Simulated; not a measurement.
# GeF2: from a first guess to the relaxed CdI2 type

First guess:

```yaml
crystal:
  lattice:
    - [2.88784, 0.00000, 0.00000]
    - [-1.44392, 2.50094, 0.00000]
    - [0.00000, 0.00000, 4.62054]
  atoms:
    - { symbol: Ge, position: [0.00000, 0.00000, 0.00000] }
    - { symbol: F, position: [0.33333, 0.66667, 0.25000] }
    - { symbol: F, position: [0.66667, 0.33333, 0.75000] }
```

The calculation used DFT, PBE, PAW with the program's default frozen-core files, scalar-relativistic.

Cell and atoms relax within the symmetry of the start on a 16×16×9 k mesh with 0.05 eV Fermi–Dirac smearing.

The start is built from a prototype, known or not as a phase of this compound; the cutoff is 420 eV.

Question: What is the pressure of the first guess?

Answer: 61.8 GPa.

Question: What does it relax to?

Answer: a = 3.593 Å, b = 3.593 Å, c = 5.052 Å, α = 90.00°, β = 90.00°, γ = 120.00° (conventional cell), 18.83 Å³ per atom:
```
CELL_PARAMETERS angstrom
3.59296 0.00000 0.00000
-1.79648 3.11159 0.00000
0.00000 0.00000 5.05163
ATOMIC_POSITIONS crystal
Ge 0.00000 0.00000 0.00000
F 0.33333 0.66667 0.19334
F 0.66667 0.33333 0.80666
```

Question: How much energy does the relaxation release?

Answer: 841 meV/atom.

Run time: the run behind this (3 atoms in its input) needed 4.1 min of wall time on one thread (processor not recorded). The command was `dft run input.yaml --threads 1 --pin off --max-ram 3072MiB --backend cpu --events-out ev --progress --plain --runs-dir out`. The program was a development build.
